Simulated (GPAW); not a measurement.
RuN in GPAW: convergence with bands over the usual count

The system is RuN.

```
Ru N
1.0
     0.00000    2.25483    2.25483
     2.25483    0.00000    2.25483
     2.25483    2.25483    0.00000
Ru N
1 1
Direct
  0.50000 0.50000 0.50000
  0.00000 0.00000 0.00000
```

The cell comes from a database or a generator and needn't be the stable form of this composition.

```yaml
Program: GPAW 26.7.0
Task: convergence study
Functional: PBE
Potentials_or_basis: GPAW PAW data sets (gpaw-data 1.2.1)
Cutoff: 800 eV
Basis: pw
k_mesh: 10 × 10 × 10
Occupations: fermi-dirac, width 0.05 eV
Spin: no spin polarisation
```

These are the settings of the first run; the series varies bands over the usual count, with any setting tied to it.

Hardware: 1 thread of Arm Neoverse V1, with other jobs on the host.

| bands over the usual count | energy less the tightest run, at zero smearing (meV/atom) | SCF cycles | CPU time (s) | peak memory (GiB) |
| --- | --- | --- | --- | --- |
| 0.72 | 0.00 | 10 | 21 | 0.15 |
| 0.8 | 0.00 | 10 | 24 | 0.15 |
| 0.9 | 0.00 | 10 | 26 | 0.15 |
| 1 | 0.00 | 10 | 29 | 0.16 |
| 1.3 | 0.00 | 10 | 36 | 0.16 |
| 1.7 | 0.00 | 10 | 45 | 0.17 |
| 2.5 | 0.00 | 10 | 68 | 0.18 |

Against the tightest run, the energy stays within 1 meV/atom from 0.72 on. The tightest run that finished is the yardstick and may itself not be fully converged.
